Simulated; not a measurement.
# BaMn₂P₂ (ThCr2Si2-type structure)

**The experiment.** The Crystallography Open Database holds a cell as deposited of tetragonal BaMn2P2 (space group I4/mmm), temperature not stated (1980): a, c = 4.037, 13.061 Å, 21.29 Å³/atom.

Computed with an electronic-structure code (plane waves, PAW, 420 eV cutoff): PBE, scalar-relativistic, collinear spin, 10×10×10 k-mesh, Gaussian smearing of 0.05 eV. The datasets are the program's generated set soft_2.

```
Ba Mn P
1.0
    -1.89970    1.89970    6.42158
     1.89970   -1.89970    6.42158
     1.89970    1.89970   -6.42158
Ba Mn P
1 2 2
Direct
  0.00000 0.00000 0.00000
  0.75000 0.25000 0.50000
  0.25000 0.75000 0.50000
  0.34774 0.34774 0.00000
  0.65226 0.65226 0.00000
```

The start was a prototype's sites filled with these elements; the Crystallography Open Database holds the compound in this structure.

Magnetic state: ferromagnetic, site spin moments Mn 1.49; P -0.07 μB.

The geometry was relaxed with PBE and stays fixed; the gap of the first row includes a band path, the others are on their meshes. A negative pressure means that the level wants a smaller cell.

```csv
level,k-mesh,gap (eV),P (GPa),largest spin moment (μB),rough cost (core-min)
PBE,10×10×10,metal,0.0,1.49,–
PBEsol,10×10×10,metal,-4.6,1.45,–
LDA,10×10×10,metal,-7.9,1.35,–
```

(1) Give the gap, the largest spin moment and the pressure for PBE with spin–orbit coupling, moments started along [001] (10×10×10).

Answer:

(1) Gap zero (metallic), pressure 0.0 GPa, largest spin moment 1.48 μB; cost roughly 8 core-minutes.

**Why the levels differ.**

To first order a pressure P at this geometry moves the equilibrium volume by ΔV/V ≈ P/B0, with B0 = 84 GPa from PBE's equation of state: PBEsol −4.56/83.9 = −5.4 %, about 17.5 Å³/atom; LDA −7.88/83.9 = −9.4 %, about 16.8 Å³/atom (from 18.54). These are estimates, not relaxations, and those over 6 % overshoot where the cell shrinks, since it stiffens.

The database's cell has 21.29 Å³/atom; among these estimates PBE comes closest.

The pressures rise from LDA over PBEsol to PBE. The gradient terms favour an uneven density and so weaken the binding; PBEsol's are smaller than PBE's, and LDA has none.

**Comparison.** The computed cell (3.799, 12.843 Å, 18.54 Å³/atom) differs from the database's by −12.9 % in volume, about −4.5 % in length. The axes miss by −5.9 %, −1.7 %. PBE more often overestimates volumes; a smaller cell is partly the thermal expansion and zero-point motion that the static lattice lacks, roughly 0.8 to 2.0 % in volume at 300 K (room temperature assumed) by Grüneisen's rule, γ·3k_BT/(B0·V0) with γ of 1 to 2.5, too little for this miss. The database's entry may also be off.

Site moments are integrated over atomic spheres, and over Gaussian weights of 0.5 Å with spin–orbit coupling, which catches less, so rows with and without it don't compare exactly; the coupling itself also lowers spin moments.

Levels after the first row that show no cost went on from its state.

Pressures are a third of the stress tensor's trace; costs are rough, on shared cores (Arm Neoverse V1).
